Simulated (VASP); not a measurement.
# AlNi₃: band structure

AlNi₃, Pm-3m (no. 221), 4 atoms in the cell. RSCAN; PAW potentials Ni, Al (PBE set).

What the run is for: bands; Route: KPOINTS_OPT.

## Input

INCAR:
```
ALGO = Normal
EDIFF = 1E-6
ENCUT = 540
GGA_COMPAT = F
ISMEAR = 1
ISPIN = 2
KPAR = 4
LASPH = T
LCHARG = F
LMAXMIX = 4
LMIXTAU = T
LORBIT = 11
LREAL = F
LWAVE = F
MAGMOM = 1 1 1 0
METAGGA = RSCAN
NBANDS = 47
NELM = 200
PREC = Accurate
SIGMA = 0.05
```

KPOINTS:
```
Automatic mesh
0
Gamma
  12 12 12
  0 0 0
```

KPOINTS_OPT:
```
path GXMGRX,MR
12
line-mode
reciprocal
 0.0000000000  0.0000000000  0.0000000000  G
 0.0000000000  0.5000000000  0.0000000000  X

 0.0000000000  0.5000000000  0.0000000000  X
 0.5000000000  0.5000000000  0.0000000000  M

 0.5000000000  0.5000000000  0.0000000000  M
 0.0000000000  0.0000000000  0.0000000000  G

 0.0000000000  0.0000000000  0.0000000000  G
 0.5000000000  0.5000000000  0.5000000000  R

 0.5000000000  0.5000000000  0.5000000000  R
 0.0000000000  0.5000000000  0.0000000000  X

 0.5000000000  0.5000000000  0.0000000000  M
 0.5000000000  0.5000000000  0.5000000000  R
```

POSCAR:
```
AlNi3
1.0
    3.5230547267      0.0000000000      0.0000000000
    0.0000000000      3.5230547267      0.0000000000
    0.0000000000      0.0000000000      3.5230547267
Ni Al
3 1
Direct
    0.5000000000      0.5000000000      0.0000000000
    0.5000000000      0.0000000000      0.5000000000
    0.0000000000      0.5000000000      0.5000000000
    0.0000000000      0.0000000000      0.0000000000
```

Commands:
```
cat potpaw_PBE.64/Ni/POTCAR potpaw_PBE.64/Al/POTCAR > POTCAR
mpirun -np 4 vasp_std > vasp.out
```

## Result

- Smallest gap over path and mesh (eV): 0.000
- Fermi level (eV): 9.785

Limits: The moments start parallel; another order may lie lower.

VASP 6.6.1 took 308 s on 4 cores (Intel Xeon Platinum 8488C (Sapphire Rapids)), a shared host.
